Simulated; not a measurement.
input.yaml

```yaml
crystal:
  lattice:
    - [-1.6738306493, 1.6738306493, 1.6738306493]
    - [1.6738306493, -1.6738306493, 1.6738306493]
    - [1.6738306493, 1.6738306493, -1.6738306493]
  atoms:
    - { symbol: Ge, position: [0.0, 0.0, 0.0] }
hamiltonian:
  xc: r2scan
  pseudopotentials:
    kind: paw_fr
    paw:
      Ge: "pseudopotentials/Ge.paw"
basis:
  ecutwfc: 500
  fft_grid_basis: typed
kpoints:
  mp_grid: { grid: [13, 13, 13], shift: [0, 0, 0] }
magnetization:
  noncollinear: true
  spin_orbit: true
scf:
  occupations: { method: fermi_dirac, width: 0.1 }
```

Output

```
Engine: dft, x86_64-unknown-linux-gnu
Pseudopotentials: kind: paw_fr
Pseudopotential: Ge, paw_fr, valence charge 14, recommended cutoff 500 eV (meta_gga) 
Functional definition: r2SCAN
  parameter k0 = 0.174
  parameter k1 = 0.065
  parameter a1 = 4.9479
  exchange = r2scan_x(k0 = k0, k1 = k1, a1 = a1)
  correlation = r2scan_c
non-collinear run that drives no moment, with spin-orbit: no starting moment large enough to seed its density (crystal.atoms[].spin), no starting occupations that ask for one, no magnetisation constraint and no magnetic field, so the semilocal B_xc is pinned to zero
Crystal: 1 atoms, lattice volume = 18.758 Å³
Basis set: ecut = 500 eV, 459 PW (Γ), exchange–correlation on 96×96×96 points (64 copies of the dense FFT grid, shifted against one another)
Bands: 22, of which v1, the nominal top of the filled ones, is band 14 counted from 1 (13 counted from 0)
Symmetry: 48 space group operations + 48 with time reversal
Magnetic group: BNS 229.141 (UNI 1643), of the structure as read, at distance tolerance 2.7e-5 Å
k-points: 84 of 2197
Projection manifold: j_resolved (fully-relativistic pseudo-atomic orbitals)
Non-local potential: Ge, projectors of the file, l = 0: 2, l = 1: 4, l = 2: 6, l = 3: 2
PAW form: soft (Blöchl's): semilocal exchange-correlation on the pseudo side does not see the compensation charge
PAW frozen core: Ge, regenerated for the run's functional (the file was generated under x = pbe(κ = 0.804, μ = 0.2195149727645171), c = pbe(β = 0.06672455060314922))
PAW one-centre angular grid: Ge, 590 points (default); XC on 269 of its mesh's 2687 points in the sphere
Initial density: superposition of atomic densities (chi_scale 0.1, normalization cell)
Initial wavefunctions: pseudopotential atomic-orbital guess
Functional: x = r2scan, c = r2scan; τ floored in thin density (d = 2e-4 eV/Å³)
iter 1 solved again at ethr=1.65e-4 eV; its pass at ethr=3.10e-3 eV (dr2=2.32e-2 eV) is discarded
SCF iter   1: F=—  HF=-4299.585168 eV  |F-HF|=—  |Δ(HF+E_count)|=         —  Δρ=1.46e-2  dr2=2.37e-2  dr2_τ=9.27e-5  dr2_m=0.00e0 (ungated)  ethr=1.65e-4  |M|=0.00e0 ∫|m|=0.00e0 μB  |m|>n=0.0e0 m-floor=0.0e0 τ_xc=0.0e0  β_m=0.30  ⟨swp⟩=1.2  Hψ=7326  notcnv=0
SCF iter   2: F=—  HF=-4299.595120 eV  |F-HF|=—  |Δ(HF+E_count)|=   9.95e-3  Δρ=1.03e-2  dr2=1.10e-2  dr2_τ=4.11e-5  dr2_m=0.00e0 (ungated)  ethr=1.65e-4  |M|=0.00e0 ∫|m|=0.00e0 μB  |m|>n=0.0e0 m-floor=0.0e0 τ_xc=0.0e0  β_m=0.60  ⟨swp⟩=2.1  Hψ=1400  notcnv=0
SCF iter   3: F=—  HF=-4299.597900 eV  |F-HF|=—  |Δ(HF+E_count)|=   2.78e-3  Δρ=1.36e-3  dr2=1.05e-4  dr2_τ=8.60e-7  dr2_m=0.00e0 (ungated)  ethr=7.85e-5  |M|=0.00e0 ∫|m|=0.00e0 μB  |m|>n=0.0e0 m-floor=0.0e0 τ_xc=0.0e0  β_m=0.65  ⟨swp⟩=3.0  Hψ=1851  notcnv=0  defer=2
SCF iter   4: F=—  HF=-4299.598037 eV  |F-HF|=—  |Δ(HF+E_count)|=   1.37e-4  Δρ=1.50e-4  dr2=2.07e-6  dr2_τ=4.80e-8  dr2_m=0.00e0 (ungated)  ethr=7.52e-7  |M|=0.00e0 ∫|m|=0.00e0 μB  |m|>n=0.0e0 m-floor=0.0e0 τ_xc=0.0e0  β_m=0.66  ⟨swp⟩=2.0  Hψ=1514  notcnv=0  defer=2
SCF iter   5: F=—  HF=-4299.598040 eV  |F-HF|=—  |Δ(HF+E_count)|=   3.08e-6  Δρ=7.18e-5  dr2=4.93e-7  dr2_τ=5.35e-9  dr2_m=0.00e0 (ungated)  ethr=7.14e-10  |M|=0.00e0 ∫|m|=0.00e0 μB  |m|>n=0.0e0 m-floor=0.0e0 τ_xc=0.0e0  β_m=0.70  ⟨swp⟩=3.0  Hψ=2441  notcnv=0
SCF iter   6: F=-4299.598040 eV  HF=-4299.598040 eV  |F-HF|=1.14e-8  |Δ(HF+E_count)|=   3.16e-7  Δρ=6.80e-6  dr2=4.10e-9  dr2_τ=3.13e-11  dr2_m=0.00e0 (ungated)  ethr=7.14e-10  |M|=0.00e0 ∫|m|=0.00e0 μB  |m|>n=0.0e0 m-floor=0.0e0 τ_xc=0.0e0  ⟨swp⟩=1.0  Hψ=2394  notcnv=0
SCF 1 converged in 6 iterations: F = -4299.598040 eV  dr2 = 4.10e-9
SCF converged after 6 iterations
Magnetization: |M| = 0.0000 μB,  M = (+0.0000, +0.0000, +0.0000) μB
Absolute magnetization: 0.0000 μB (∫|m|)
  site 0: m = (+0.0000, +0.0000, +0.0000) μB, |m| = 0.0000 μB  (R = 1.20 Å)
Free energy (F): -4299.598040 eV
Harris-Foulkes:  -4299.598040 eV  (|F-HF|=1.14e-8)
Internal energy: -4299.578470 eV  (E = F + TS)
E sigma→0 (E₀):  -4299.588255 eV
Entropy (-TS):   -0.019570 eV (-19.570 meV/atom)
Fermi energy:    11.055087 eV
--- Per-component energies (eV) ---
  E_band       = -121.245168
  E_kinetic    = 109.853551
  E_local      = -2123.250051  (includes V_loc(G=0)·N_el)
  E_nonlocal   = 416.566610
  E_hartree    = 929.051977
  E_xc         = -68.924124
  E_vxc        = -67.994486  (∫ρ·V_xc dr)
  E_paw        = -2027.731953  (= ΣΔE_a)
  E_vpaw       = -318.554092  (= ΣTr[D̂ρ^β])
  E_aug_tail   = 0.000014  (compensation charges beyond the density's cutoff)
  E_vtau       = 4.030969  (kinetic-family band-sum trace: ∫τ·v_τ [+ j·A + Jᵃ·Aᵃ] dr)
  E_ewald      = -1534.073894
  E_core_change = -1.070600  (= ΣΔE_core)
  E_smearing   = -0.019570  (= −TS)
  E_closure    = 0.000000  (closes the sum)
  Σ components = -4299.598040   (vs F -4299.598040, Δ=0.00e0)
```

Launched by

```sh
dft run input.yaml --threads 1 --pin off --max-ram 3584MiB --backend cpu --events-out ev --progress --plain --runs-dir out
```

On 1 thread of Intel(R) Xeon(R) Platinum 8259CL CPU @ 2.50GHz (Skylake/Cascade Lake) (shared host) this took about 14 s of wall time and 14 s of CPU time.
